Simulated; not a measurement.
**Competing defect configurations in cubic perovskite CaTiO3, charge 0**

Calculated with an electronic-structure code (density functional theory, PAW, plane waves); no spin–orbit coupling unless a column names it. Supercell Ca8Ti8O24Cu, charge 0, a = 7.683 Å, b = 7.683 Å, c = 7.683 Å, α = 90.00°, β = 90.00°, γ = 90.00°, the single k point (¼, ¼, ¼). All starts hold the same atoms, so total energies compare directly. Each was relaxed with PBEsol in a fixed cell; other functionals are single points on PBEsol atoms.

Starts (places in fractions of the cell):
- start 1: Cu started at a second open point at (0.500, 0.750, 0.500)
- start 2: Cu started in the widest void at (0.250, 0.500, 0.500)
- start 3: Cu started midway between two neighbours at (0.375, 0.375, 0.500)

Which start is likely to end lowest, and by about how much?

PBEsol: start 2, by 0.03 eV over the next; r²SCAN: start 2, by 0.03 eV over the next.

```tsv
start	PBEsol energy above the lowest (eV)	r²SCAN energy above the lowest (eV)	moment (μB, PBEsol)	nearest atoms at the end (Å)
start 1	0.16	0.16	1.0	O 1.86, O 1.86, O 1.88, Ti 2.42
start 2	0.00	0.00	1.0	O 1.84, O 1.86, O 1.87, Ti 2.41
start 3	0.03	0.03	1.0	O 1.87, O 1.89, O 1.91, O 2.27
```

The functionals agree on the lowest. The two lowest structures lie within 0.03 eV by r²SCAN, inside the errors of such a cell.

Nearest atoms count from the first placed atom, else from the first vacant site. Each end is a point of small forces, not tested as a minimum, and a lower structure may exist that no start reached. The ideal cubic host may itself distort, and open points of one kind can be equal by symmetry.

Wall-clock times with 41 atoms in the input: r2SCAN single point (3 runs), 39 to 49 s each; PBEsol relaxation (3 runs), 1.9 to 2.7 min each. They ran on 7 threads of Arm Neoverse V2. Launch command: `dft run in.yaml --threads 7 --pin off --max-ram 13300MiB --runs-dir r --events-out ev --progress --plain`. This isn't a like-for-like benchmark. The machines were shared with other jobs. The program was a development build.
